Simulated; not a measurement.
Level of theory: DFT PBE, scalar-relativistic, plane waves, PAW. Each cell gets a short relaxation within its symmetry: 420 eV, a coarse mesh through Γ, smearing of 0.2 eV, at most 16 steps to 0.08 eV/Å and 0.8 GPa. No spin polarisation. Energies are free energies per atom, good to about 0.1 eV/atom between metallic cells, end volumes are rough, and groups of ends are read at 0.1 Å.

Two trial cells of In2Ga3As3, not yet relaxed:

A.

```xyz
8
Lattice="6.7174 0.0000 0.0000 -3.3587 5.8174 0.0000 0.0000 0.0000 4.5462" Properties=species:S:1:pos:R:3 pbc="T T T"
In    0.0000    3.8783    2.2731
In    3.3587    1.9391    2.2731
Ga    3.3587    0.0000    2.2731
Ga   -1.6793    2.9087    2.2731
Ga    1.6793    2.9087    2.2731
As    3.3587    0.0000    0.0000
As   -1.6793    2.9087    0.0000
As    1.6793    2.9087    0.0000
```

B.

```xyz
8
Lattice="5.6791 0.0000 0.0000 0.0000 5.6791 0.0000 0.0000 0.0000 5.6791" Properties=species:S:1:pos:R:3 pbc="T T T"
In    2.8396    2.8396    2.8396
In    0.0000    0.0000    0.0000
Ga    2.8396    0.0000    0.0000
Ga    0.0000    2.8396    0.0000
Ga    0.0000    0.0000    2.8396
As    0.0000    2.8396    2.8396
As    2.8396    0.0000    2.8396
As    2.8396    2.8396    0.0000
```

Question: Which is lower as given, and which after relaxing?

Answer: As given, B is lower by 3.50 eV/atom. Relaxed, B is lower by 0.57 eV/atom, so the order holds. A goes from P6/mmm at 22.2 Å³/atom to P6/mmm at 49.0 Å³/atom and gains 2.94 eV/atom. B goes from Pm-3m at 22.9 Å³/atom to Pm-3m at 21.8 Å³/atom and gains 0.01 eV/atom. The closest pair in A goes from In–Ga at 1.94 Å to Ga–As at 2.31 Å. The closest pair in B goes from Ga–As, In–As and In–Ga at 2.84 Å to Ga–As, In–As and In–Ga at 2.79 Å. At the end: counting As atoms around Ga and In (those within 1.25 times the shortest such distance or 1.15 times the sum of covalent radii; the shortest distance is added where it exceeds 1.18 times the sum of covalent radii; a slash parts the counts of unlike sites), A has In 6 from 3.7 Å, Ga 2 and B has In 6/12 from 3.9 Å, Ga 4. The lowest end among all the guesses of this search lies 0.15 eV/atom under the better of the two.

Run times: of two of the runs behind this (PBE cell relaxation; inputs of 8 atoms), the shorter needed 10 s of wall time and the longer 1.9 min, on one thread of Intel Xeon 6975P-C (Granite Rapids). Launch command: `dft run input.yaml --threads 1 --pin off --max-ram 2560MiB --backend cpu --events-out ev --progress --plain --runs-dir out`. The hosts were shared, so the times are rough. The program was a development build.
